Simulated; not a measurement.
Level of theory: DFT PBE, scalar-relativistic, plane waves, PAW. All cells share a 420 eV cutoff and Γ-centred k meshes spaced at most about 0.3 Å⁻¹ (about 0.25 or finer for metals, 2π included). No spin polarisation.

These are static total energies at zero pressure.

Two relaxed structures of Zr₂Zn₂N:

A.

Space group P-3m1 (No. 164). a = 3.263 Å, b = 3.263 Å, c = 8.887 Å, α = 90.00°, β = 90.00°, γ = 120.00°
| atom | site | symmetry | x | y | z |
| --- | --- | --- | --- | --- | --- |
| Zr | 2d | 3m. | 0.3333 | 0.6667 | 0.1412 |
| Zn | 2d | 3m. | 0.3333 | 0.6667 | 0.6071 |
| N | 1a | -3m. | 0.0000 | 0.0000 | 0.0000 |

B.

Space group P6_3/mmc (No. 194). a = 3.229 Å, b = 3.229 Å, c = 19.300 Å, α = 90.00°, β = 90.00°, γ = 120.00°
| atom | site | symmetry | x | y | z |
| --- | --- | --- | --- | --- | --- |
| Zr | 4f | 3m. | 0.6667 | 0.3333 | 0.9342 |
| Zn | 4f | 3m. | 0.3333 | 0.6667 | 0.8164 |
| N | 2a | -3m. | 0.0000 | 0.0000 | 0.0000 |

Question: Which form is favoured at zero pressure, and by what margin per atom?

Answer: A is lower, by 115 meV/atom. A has space group P-3m1 (No. 164), 16.4 Å³/atom and no gap on its mesh; B has space group P6_3/mmc (No. 194), 17.4 Å³/atom and no gap. The denser one is the lower, and pressure would at first widen the difference. In A, Zr is surrounded by 3 N at 2.26 Å, 3 Zn at 2.92 Å and 9 Zr at 3.14–3.26 Å; Zn has 3 Zn at 2.68 Å, 3 Zr at 2.92 Å and 6 Zn at 3.26 Å; N is surrounded by 6 Zr at 2.26 Å. In B, around Zr lie 3 N at 2.26 Å, 3 Zn at 2.94 Å and 9 Zr at 3.15–3.23 Å; Zn is surrounded by 1 Zn at 2.56 Å, 3 Zr at 2.94 Å and 6 Zn at 3.23 Å; around N lie 6 Zr at 2.26 Å. Both come from invented guesses.

Cells relaxed within their symmetry can be saddle points.
